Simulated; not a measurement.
Theory: DFT PBE, scalar-relativistic, plane waves, PAW. All cells share a 420 eV cutoff and Γ-centred k meshes spaced about 0.3 Å⁻¹ or finer (0.25 for metals, 2π included). No spin polarisation.

This relaxed MoW3 cell comes from a structure search over trial cells.

```cif
data_structure
_symmetry_space_group_name_H-M 'Fm-3m'
_symmetry_Int_Tables_number 225
_cell_length_a 6.3560
_cell_length_b 6.3560
_cell_length_c 6.3560
_cell_angle_alpha 90.000
_cell_angle_beta 90.000
_cell_angle_gamma 90.000
_cell_volume 256.78
loop_
_atom_site_label
_atom_site_type_symbol
_atom_site_symmetry_multiplicity
_atom_site_Wyckoff_symbol
_atom_site_fract_x
_atom_site_fract_y
_atom_site_fract_z
_atom_site_occupancy
Mo1 Mo 4 a 0.00000 0.00000 0.00000 1
W1 W 8 c 0.25000 0.25000 0.75000 1
W2 W 4 b 0.50000 0.00000 0.00000 1
```

**Question.** Is this structure dynamically stable?

**Answer.** As far as tested, yes. The phonons on a 2×2×2 q mesh of the computed 4-atom cell show no imaginary mode. (Phonon run: 10×10×10 k mesh, Gaussian smearing of 0.10 eV.) After random moves of the atoms it relaxes back. The optical modes at Γ run from 169 to 214 cm⁻¹, and the highest mode on the mesh lies at 242 cm⁻¹. The cell is of the BiF3 (D0_3) type. Around Mo lie 8 W at 2.75 Å and 6 W at 3.18 Å; W on a site of symmetry -43m has 4 W at 2.75 Å, 4 Mo at 2.75 Å and 6 W at 3.18 Å; around W on a site of symmetry m-3m lie 8 W at 2.75 Å and 6 Mo at 3.18 Å.

Spin–orbit coupling, which can matter for W, is left out. Phonons of metals hang on the k mesh and the smearing.

Wall times, where recorded: PBE cell relaxation (4 atoms), 23 s on one thread; PBE phonon run, 3.3 min on 3 threads. They ran on Arm Neoverse V1. Launch command of the longer: `dft run input.yaml --threads 3 --pin off --max-ram 7680MiB --backend cpu --events-out ev --progress --plain --runs-dir out`. Each time covers all that its run computed. The hosts were shared, and the program was a development build.
